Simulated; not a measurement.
# Surface calculation: fcc Hg (100), 6 layers

The slab is cut from the fcc crystal, which needn't be the stable phase, as relaxed on PAW files (27.15 Å³/atom), with 16 Å of vacuum and a dipole correction:

```
CELL_PARAMETERS angstrom
3.37345 0.00000 0.00000
0.00000 3.37345 0.00000
0.00000 0.00000 27.92690
ATOMIC_POSITIONS crystal
Hg 0.25000 0.25000 0.28646
Hg 0.75000 0.75000 0.37188
Hg 0.25000 0.25000 0.45729
Hg 0.75000 0.75000 0.54271
Hg 0.25000 0.25000 0.62812
Hg 0.75000 0.75000 0.71354
```

Computed with an electronic-structure code; functional r²SCAN, scalar-relativistic. Settings: a Γ-centred 12×12×1 k mesh, Fermi–Dirac smearing of 0.08 eV, no spin polarisation. Methods: LAPW: all electrons, basis error target 1 meV/atom; PAW: frozen-core files, cutoff 500 eV.

The bulk energy comes from a cell in the slab's orientation on a 12×12×9 mesh. The surface energy is (E(slab) − N·E(bulk))/2A at zero smearing, the mean of both faces; thin slabs carry quantum-size effects.

Spin–orbit coupling is left out, which matters for the heavy atoms. The PAW files were made under PBE.

Problem. As cut, the LAPW slab lies 0.272 eV above 6 atoms of bulk. What surface energy is that?

Solution. Over two faces of 11.38 Å² it is 12.0 meV/Å², and times 16.02 J/m² per eV/Å² that gives γ = 0.191 J/m².

Problem. What do relaxation and the other method give, and what work function comes out?

Solution. 

| method | γ as cut (J/m²) | γ relaxed (J/m²) | Φ as cut (eV) | Φ relaxed (eV) |
| --- | --- | --- | --- | --- |
| LAPW | 0.191 | 0.182 | 4.60 | 4.53 |
| PAW | 0.192 | 0.183 | 4.60 | 4.52 |

Problem. How do the spacings between the planes relax?

Solution. From the bottom face up: d12 +4.1 % of 2.385 Å, d23 +3.1 % of 2.385 Å, d34 +3.5 % of 2.385 Å, d45 +3.1 % of 2.385 Å, d56 +4.1 % of 2.385 Å.

Problem. What changes if relativity is switched off, at the same positions?

Solution. LAPW then gives: no gap, work function 4.13 eV.

Problem. A 4f core hole is made on one atom of each kind in every 1×1 cell (PAW hole dataset, neutral cell, valence without spin). What does it cost by layer?

Solution. layer 1 101.57 eV, layer 2 101.53 eV, layer 3 101.47 eV. Shifts between layers mean more than the absolute values, and a whole layer of holes screens otherwise than one hole.

Run times: 8 timed runs behind this (inputs of 2 to 6 atoms) needed 11 s to 6.4 min of wall time each (median 3.6 min), on 2 threads of Arm Neoverse V1. Launch command: `dft run input.yaml --threads 2 --pin off --max-ram 5120MiB --backend cpu --events-out ev --progress --plain --runs-dir out`. The hosts were shared, and the program was a development build.
